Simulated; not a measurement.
CdTe (honeycomb monolayer), relaxed with r2SCAN: 11 runs, each a construction of maximally localised Wannier functions. The sheet's in-plane cell has a = 4.694 Å, b = 4.694 Å (γ = 120.0°), and its outermost atoms lie 0.41 Å apart along the normal. Around Cd lie 3 Te at 2.74 Å; around Te lie 3 Cd at 2.74 Å. No magnetic order. The prototype was imposed, so other structures may be more stable.

```
Cd Te
1.0
     4.69362    0.00000    0.00000
    -2.34681    4.06479    0.00000
     0.00000    0.00000   24.60000
Cd Te
1 1
Direct
  0.33333 0.66667 0.32508
  0.66667 0.33333 0.34159
```
Periodic in the plane only; c spans the vacuum.

Windows count from the top of the filled bands; a dash means that no such window was set (without an outer window there is no disentanglement). Rows marked drawn have settings drawn at random (some not listed).

| functional | SCF mesh | trial orbitals | functions | mesh | window (eV) | frozen (eV) | settings | Ω total (Å²) | Ω invariant (Å²) | largest spread (Å²) | least projectability | interpolation miss of the model's filled bands (eV, to the nearest computed level) |
| --- | --- | --- | --- | --- | --- | --- | --- | --- | --- | --- | --- | --- |
| PBE | 6×6×1 | Te s, Te p | 4 | 6×6×1 | – | – | chosen | 11.33 | 10.73 | 2.93 | 0.74 | 0.077 |
| PBE | 6×6×1 | Te p | 3 | 6×6×1 | – | – | chosen | 10.66 | 10.32 | 3.55 | 0.74 | 0.084 |
| PBE | 6×6×1 | Cd d, Te p | 8 | 6×6×1 | – | – | chosen | 13.67 | 12.90 | 3.23 | 0.74 | 0.084 |
| PBE | 6×6×1 | Cd d | 5 | 6×6×1 | – | – | drawn | 5.09 | 5.05 | 1.30 | 0.76 | 0.001 |
| r2SCAN | 6×6×1 | Te s, Te p | 4 | 6×6×1 | – | – | chosen | 11.10 | 10.52 | 2.86 | 0.75 | 0.062 |
| r2SCAN | 6×6×1 | Te p | 3 | 6×6×1 | – | – | chosen | 10.33 | 10.05 | 3.44 | 0.77 | 0.067 |
| r2SCAN | 6×6×1 | Cd d | 5 | 6×6×1 | – | – | chosen | 5.16 | 5.12 | 1.33 | 0.75 | 0.001 |
| PBE+SOC | 6×6×1 | Te s, Te p | 8 | 6×6×1 | – | – | chosen | 22.87 | 21.66 | 2.96 | 0.72 | – |
| PBE+SOC | 6×6×1 | Cd d, Te p | 16 | 6×6×1 | – | – | chosen | 27.48 | 25.89 | 3.23 | 0.72 | – |
| PBE+SOC | 6×6×1 | Cd d | 10 | 6×6×1 | – | – | chosen | 10.36 | 10.27 | 1.33 | 0.73 | – |
| PBE | 6×6×1 | Te p | 3 | 7×7×1 | – | – | drawn | 10.90 | 10.57 | 3.63 | 0.74 | 0.060 |

Only the levels marked +SOC include spin-orbit coupling.

Timing: 11 timed runs behind this (inputs of 2 atoms) needed 4.2 to 18 s of wall time each (median 15 s), on one NVIDIA H100 GPU, with 2 threads of AMD EPYC 7R13 (Zen 3). The hosts were shared, and the program was a development build.
